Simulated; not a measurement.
The calculation used DFT PBE, scalar-relativistic, plane waves, PAW. Settings: cutoff 420 eV, Γ-centred meshes spaced at most about 0.3 Å⁻¹, and about 0.25 Å⁻¹ or finer for metals (2π included), Gaussian smearing. No spin polarisation.

Each guess is relaxed in cell and atoms at zero pressure, on a coarse mesh first where it starts far from rest and then on a converged one. The steps can't lower the symmetry of the start, but it can rise. Energies are static (0 K, no zero-point motion).

Two unrelaxed guesses for BeBr3:

A.

```
Be Br
1.0
     4.90066    0.00000    0.00000
    -2.45033    4.24410    0.00000
     0.00000    0.00000    5.23316
Be Br
1 3
Direct
  0.00000 0.00000 0.00000
  0.00000 0.00000 0.50000
  0.33333 0.66667 0.00000
  0.66667 0.33333 0.00000
```

B.

```
Be Br
1.0
     0.00000    4.11497    4.11497
     4.11497    0.00000    4.11497
     4.11497    4.11497    0.00000
Be Br
1 3
Direct
  0.00000 0.00000 0.00000
  0.50000 0.50000 0.50000
  0.75000 0.75000 0.75000
  0.25000 0.25000 0.25000
```

Question: Which guess leads to the lower structure, and by how much?

Answer: A ends lower, by 0.72 eV/atom. A: P6/mmm at 27.2 Å³/atom → P6/mmm at 25.2 Å³/atom; B: Fm-3m at 34.8 Å³/atom → Fm-3m (BiF3 (D0_3) type) at 22.6 Å³/atom. Counting Br atoms around Be (those within 1.25 times the shortest such distance or 1.15 times the sum of covalent radii; a plus sign parts nearer from farther groups; the shortest distance is added where it is long for a bond), the end of A has Be 2 and the end of B has Be 8+6 from 3.1 Å. End of A. Conventional cell: a = 5.164 Å, c = 4.361 Å. Be is surrounded by 2 Br at 2.18 Å and 6 Br at 2.98 Å; Br on a site of symmetry 6/mmm is surrounded by 2 Be at 2.18 Å; Br on a site of symmetry -6m2 has 3 Br at 2.98 Å and 3 Be at 2.98 Å. End of B. Conventional cell: a = 7.128 Å. Be is surrounded by 8 Br at 3.09 Å and 6 Br at 3.56 Å (long contacts); Br on a site of symmetry m-3m is surrounded by 8 Br at 3.09 Å and 6 Be at 3.56 Å; Br on a site of symmetry -43m has 4 Be at 3.09 Å, 4 Br at 3.09 Å and 6 Br at 3.56 Å.

Ends held by symmetry can be saddle points. Neither end is the lowest form computed: that has space group P6_3/mmc (No. 194) and lies 0.30 eV/atom below the better end. No dispersion correction is applied, so the spacing and binding between layers, chains or molecules are poorly described (P6/mmm), and this can change margins and order among such cells. In P6/mmm, Fm-3m an odd number of electrons in the primitive cell allows no gap without spin; a larger cell or a magnetic state could open one. Some structure types and database cells were kept out of the candidates from the start, so a known form may be missing.
